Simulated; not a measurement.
Cell size: As started on a Ge site in diamond Ge, PBEsol

Calculated with an electronic-structure code (density functional theory, PAW, plane waves); no spin–orbit coupling unless a column names it. The same defect in supercells of different size, relaxed with PBEsol. Formation energies against the elements, Fermi level at the valence top; assumed dielectric constant 16.0. The cell of about 128 atoms has the shape of the primitive cell, so its k point is another point of the crystal's zone.

```tsv
charge	atoms	k point	without corrections (eV)	monopole (eV)	alignment (eV)	corrected (eV)	moment (μB)	wall time, shared host (relaxation)
+1	64	(¼, ¼, ¼)	0.24	0.11	0.00	0.35	0 (no spin)	4.2 s on NVIDIA GB200
+1	128	(¼, ¼, ¼)	0.22	0.09	0.01	0.32	0.0	15 s on NVIDIA GB200
−1	64	(¼, ¼, ¼)	0.49	0.11	-0.06	0.54	0 (no spin)	3.8 s on NVIDIA GB200
−1	128	(¼, ¼, ¼)	0.34	0.09	-0.06	0.37	0.0	15 s on NVIDIA GB200
```

How far do the cells differ, before and after the corrections?

q = +1: 0.02 eV before, 0.03 eV after; q = −1: 0.15 eV before, 0.17 eV after. What remains can come from the overlap of the defect's states with their images, strain, the one k point and ends in slightly different structures.

Cell size barely affects the positive charge state but clearly affects the negative one. Arsenic brings one valence electron more than germanium, so As⁺ is isoelectronic with the host and completes its four bonds without occupying conduction states. In As⁻, two electrons must go beyond the bonding states, probably into extended, conduction-like orbitals, whose energy is sensitive to the cell. The monopole term is the same for both signs and so cannot account for this asymmetry. For such spread-out charge, a correction built for a localised charge is also of doubtful meaning.

With the Fermi level at the valence top, the two charge states lie close in energy in the larger cell, at 0.32 and 0.37 eV. Taken literally, this would put their crossing near the valence band, whereas arsenic is a well-known shallow donor in germanium. The likely cause is the severe underestimation of the germanium gap by PBEsol, which makes the added electrons too cheap. The energies therefore do not support a deep level or a localised As⁻ acceptor state.
